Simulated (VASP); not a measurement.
Wanted: the native input for a VASP 6.6.1 run.

| Item | Value |
| --- | --- |
| Task | electric field gradients |
| Functional | PBE |
| Potentials or basis | VASP PAW PBE potentials, release 64 (Sm) |
| Cutoff | 520 eV |
| k mesh | 11 × 11 × 11 |
| Occupations | fermi-dirac, width 0.08 eV |
| Spin | collinear spin, typed start |
| Starting moments | [5.0] μB |
| Dipole correction | no |
| Further INCAR settings | ALGO = Normal; EDIFF = 1e-08; NBANDS = 18 |

The structure of Sm lies in POSCAR:

```
Sm
1.0
    3.3695265129      0.0000000000      0.0000000000
    0.0000000000      3.3695265129      0.0000000000
    0.0000000000      0.0000000000      3.3695265129
Sm
1
Direct
    0.0000000000      0.0000000000      0.0000000000
```

This isn't the form of Sm at room conditions, which is rhombohedral.

One way to write it, as run:

INCAR

```
SYSTEM = Sm
  ALGO = Normal
  EDIFF = 1E-8
  ENCUT = 520
  GGA = PE
  ISIF = 2
  ISMEAR = -1
  ISPIN = 2
  LASPH = .TRUE.
  LCHARG = .FALSE.
  LEFG = .TRUE.
  LMAXMIX = 6
  LORBIT = 11
  LREAL = .FALSE.
  LWAVE = .FALSE.
  MAGMOM = 5
  NBANDS = 18
  NELM = 150
  PREC = Accurate
  SIGMA = 0.08
```

KPOINTS

```
k-points
0
G
  11 11 11
  0 0 0
```

Potentials or basis: VASP PAW PBE potentials, release 64 (Sm).

Command:

```console
$ cat potpaw_PBE.64/Sm/POTCAR > POTCAR
$ mpirun -np 1 vasp_std > vasp.out
```

Results of the run:

The pressure is -0.2 GPa, the band gap on the k mesh is none (metal or under the smearing width) and the net moment is 6.30 μB per cell. The site moments are Sm +5.68 μB. The valence electrons inside the program's atomic spheres are Sm 13.69.

Caveat: the magnetic or orbital state may not be the lowest; spin-orbit coupling is left out, which moves the levels of the heavy elements.

Run time: 94 s on 1 thread of AMD EPYC 9R45 96-Core Processor (Zen 5), with other jobs on the host, peak memory 0.19 GiB.
